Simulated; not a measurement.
Method: DFT PBE, scalar-relativistic, plane waves, PAW. Settings: cutoff 420 eV, Γ-centred meshes spaced at most about 0.3 Å⁻¹, and about 0.25 Å⁻¹ or finer for metals (2π included), Gaussian smearing. No spin polarisation.

Each guess is relaxed in cell and atoms at zero pressure, on a coarse mesh first where it starts far from rest and then on a converged one. The steps can't lower the symmetry of the start, but it can rise. Energies are static (0 K, no zero-point motion).

Two unrelaxed guesses for Sn3GeSe:

A.

```cif
data_structure
_symmetry_space_group_name_H-M 'R3m:H'
_symmetry_Int_Tables_number 160
_cell_length_a 7.1783
_cell_length_b 7.1783
_cell_length_c 9.1120
_cell_angle_alpha 90.000
_cell_angle_beta 90.000
_cell_angle_gamma 120.000
_cell_volume 406.61
loop_
_atom_site_label
_atom_site_type_symbol
_atom_site_symmetry_multiplicity
_atom_site_Wyckoff_symbol
_atom_site_fract_x
_atom_site_fract_y
_atom_site_fract_z
_atom_site_occupancy
Sn1 Sn 9 b 0.16940 0.83060 0.33753 1
Ge1 Ge 3 a 0.33333 0.66667 0.67667 1
Se1 Se 3 a 0.33333 0.66667 0.20610 1
```

B.

```cif
data_structure
_symmetry_space_group_name_H-M 'Pm-3m'
_symmetry_Int_Tables_number 221
_cell_length_a 5.3192
_cell_length_b 5.3192
_cell_length_c 5.3192
_cell_angle_alpha 90.000
_cell_angle_beta 90.000
_cell_angle_gamma 90.000
_cell_volume 150.50
loop_
_atom_site_label
_atom_site_type_symbol
_atom_site_symmetry_multiplicity
_atom_site_Wyckoff_symbol
_atom_site_fract_x
_atom_site_fract_y
_atom_site_fract_z
_atom_site_occupancy
Sn1 Sn 3 d 0.50000 0.00000 0.00000 1
Ge1 Ge 1 a 0.00000 0.00000 0.00000 1
Se1 Se 1 b 0.50000 0.50000 0.50000 1
```

**Question.** Where do they end, and which end is lower?

**Answer.** A ends lower, by 290 meV/atom. A: R3m at 27.1 Å³/atom → R3m at 34.3 Å³/atom; B: Pm-3m at 30.1 Å³/atom → Pm-3m (antiperovskite type) at 31.7 Å³/atom. Counting Ge or Sn atoms around Se (for each partner element, those within 1.25 times its shortest distance or 1.15 times the sum of covalent radii, where it is the nearest in units of that sum or under 1.3; the shortest distance is added where it is long for a bond), the end of A has Se 6 and the end of B has Se 12 from 3.8 Å. End of A. Conventional cell: a = 6.550 Å, c = 13.850 Å. Around Sn lie 1 Ge at 2.79 Å, 1 Se at 2.85 Å, 2 Sn at 3.06 Å, 1 Se at 3.14 Å and 2 Sn at 3.49 Å; Ge has 3 Sn at 2.79 Å; Se has 3 Sn at 2.85 Å and 3 Sn at 3.14 Å. End of B. Conventional cell: a = 5.410 Å. Sn is surrounded by 2 Ge at 2.71 Å, 4 Se at 3.83 Å and 8 Sn at 3.83 Å; Ge is surrounded by 6 Sn at 2.71 Å; around Se lie 12 Sn at 3.83 Å (long contacts).

Ends held by symmetry can be saddle points. Neither end is the lowest form computed: that has space group P4mm (No. 99) and lies 116 meV/atom below the better end. Even the lowest of the cells shown lies +0.19 eV/atom against the elements. Some types were kept out of the candidates beforehand, so the set may lack a known form.
